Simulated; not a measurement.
Method: DFT PBE, scalar-relativistic, plane waves, PAW. Settings: cutoff 420 eV, Γ-centred meshes spaced at most about 0.3 Å⁻¹, and about 0.25 Å⁻¹ or finer for metals (2π included), Gaussian smearing. No spin polarisation in the final relaxations.

These are static total energies at zero pressure.

Two relaxed structures of Mg2ZnTe3:

A.

```yaml
crystal:
  lattice:
    - [-2.08730, 2.08730, 8.91552]
    - [2.08730, -2.08730, 8.91552]
    - [2.08730, 2.08730, -8.91552]
  atoms:
    - { symbol: Mg, position: [0.66660, 0.66660, 0.00000] }
    - { symbol: Mg, position: [0.33340, 0.33340, 0.00000] }
    - { symbol: Zn, position: [0.00000, 0.00000, 0.00000] }
    - { symbol: Te, position: [0.83550, 0.83550, 0.00000] }
    - { symbol: Te, position: [0.50000, 0.50000, 0.00000] }
    - { symbol: Te, position: [0.16450, 0.16450, 0.00000] }
```

B.

```yaml
crystal:
  lattice:
    - [4.51649, 0.00000, 0.00000]
    - [-2.25824, 3.91139, 0.00000]
    - [0.00000, 0.00000, 22.30667]
  atoms:
    - { symbol: Mg, position: [0.33333, 0.66667, 0.33744] }
    - { symbol: Mg, position: [0.33333, 0.66667, 0.66637] }
    - { symbol: Mg, position: [0.66667, 0.33333, 0.16637] }
    - { symbol: Mg, position: [0.66667, 0.33333, 0.83744] }
    - { symbol: Zn, position: [0.33333, 0.66667, 0.00190] }
    - { symbol: Zn, position: [0.66667, 0.33333, 0.50190] }
    - { symbol: Te, position: [0.33333, 0.66667, 0.12223] }
    - { symbol: Te, position: [0.33333, 0.66667, 0.46433] }
    - { symbol: Te, position: [0.33333, 0.66667, 0.79273] }
    - { symbol: Te, position: [0.66667, 0.33333, 0.29273] }
    - { symbol: Te, position: [0.66667, 0.33333, 0.62223] }
    - { symbol: Te, position: [0.66667, 0.33333, 0.96433] }
```

Question: Which would you expect to be lower, and how large is the difference?

Answer: B is lower, by 149 meV/atom. A has Mg and Zn ordered on rock salt sites, space group I4/mmm (No. 139), 25.9 Å³/atom and no gap on its mesh; B has Mg and Zn ordered on wurtzite sites, space group P6_3mc (No. 186), 32.8 Å³/atom and a gap of 1.41 eV. Counting Te atoms around Mg and Zn (those within 1.25 times the shortest such distance or 1.15 times the sum of covalent radii), A has Mg 6, Zn 6 and B has Mg 4, Zn 4. The lower one is the more open, so pressure narrows the difference. In A, Mg has 6 Te at 2.95–3.01 Å; around Zn lie 6 Te at 2.93–2.95 Å; around Te on a site of symmetry 4mm lie 1 Zn at 2.93 Å and 5 Mg at 2.95–3.01 Å; 1 more site not described. In B, Mg on its first site has 4 Te at 2.79–2.83 Å; around Zn lie 4 Te at 2.68–2.74 Å; around Te on its first site lie 1 Zn at 2.68 Å and 3 Mg at 2.79 Å; 3 more sites not described. Both come from invented guesses.

Spin–orbit coupling, which can matter for Te, is left out. Kohn–Sham gaps at this level usually fall short of measured ones. The missing spin–orbit coupling can work the other way here. Cells relaxed within their symmetry can be saddle points.

Run times: of two of the runs behind this (PBE cell relaxation; inputs of 6 to 12 atoms), the shorter took 3.7 min of wall time and the longer 7.7 min, on one thread of Intel Xeon Platinum 8259CL (Skylake/Cascade Lake). Launch command: `dft run input.yaml --threads 1 --pin off --max-ram 2560MiB --backend cpu --events-out ev --progress --plain --runs-dir out`. The hosts were shared, so the times are rough. The program was a development build.
